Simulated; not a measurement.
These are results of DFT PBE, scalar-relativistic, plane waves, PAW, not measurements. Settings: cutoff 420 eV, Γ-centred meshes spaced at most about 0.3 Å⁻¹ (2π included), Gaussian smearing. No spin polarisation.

These are static total energies at zero pressure.

Compare these two cells of Al₂In₃N₅, each relaxed at this level.

A.

```
Al In N
1.0
    -1.59613    1.59613   11.22303
     1.59613   -1.59613   11.22303
     1.59613    1.59613  -11.22303
Al In N
2 3 5
Direct
  0.59703 0.59703 0.00000
  0.40297 0.40297 0.00000
  0.00000 0.00000 0.00000
  0.19645 0.19645 0.00000
  0.80355 0.80355 0.00000
  0.90205 0.90205 0.00000
  0.50000 0.50000 0.00000
  0.09795 0.09795 0.00000
  0.69130 0.69130 0.00000
  0.30870 0.30870 0.00000
```

B.

```
Al In N
1.0
    -1.57460    2.26327    7.95147
     1.57460   -2.26327    7.95147
     1.57460    2.26327   -7.95147
Al In N
2 3 5
Direct
  0.40315 0.90315 0.50000
  0.59685 0.09685 0.50000
  0.00000 0.50000 0.50000
  0.19998 0.69998 0.50000
  0.80002 0.30002 0.50000
  0.31552 0.31552 0.00000
  0.50000 0.50000 0.00000
  0.68448 0.68448 0.00000
  0.89935 0.89935 0.00000
  0.10065 0.10065 0.00000
```

Task: Which would you expect to be lower, and how large is the difference?

Result: B is lower, by 29 meV/atom. A has Al and In ordered on rock salt sites, space group I4/mmm (No. 139), 11.4 Å³/atom and a gap of 0.77 eV on its mesh; B has Al and In ordered on rock salt sites, space group Immm (No. 71), 11.3 Å³/atom and a gap of 0.81 eV. Counting N atoms around Al and In (those within 1.25 times the shortest such distance or 1.15 times the sum of covalent radii, 1.27 where that leaves under three; a plus sign parts nearer from farther groups; a slash parts the counts of unlike sites), A has Al 6, In 5+1/6 and B has Al 6, In 6. Both come from invented guesses. The lowest form computed isn't among them: it has Al and In ordered on rock salt sites, space group R-3m (No. 166), 11.2 Å³/atom and lies 51 meV/atom below the best shown.

Kohn–Sham gaps at this level usually fall short of measured ones. Cells relaxed within their symmetry can be saddle points. Some candidate types were left out of the draw beforehand, so a known form may be missing.
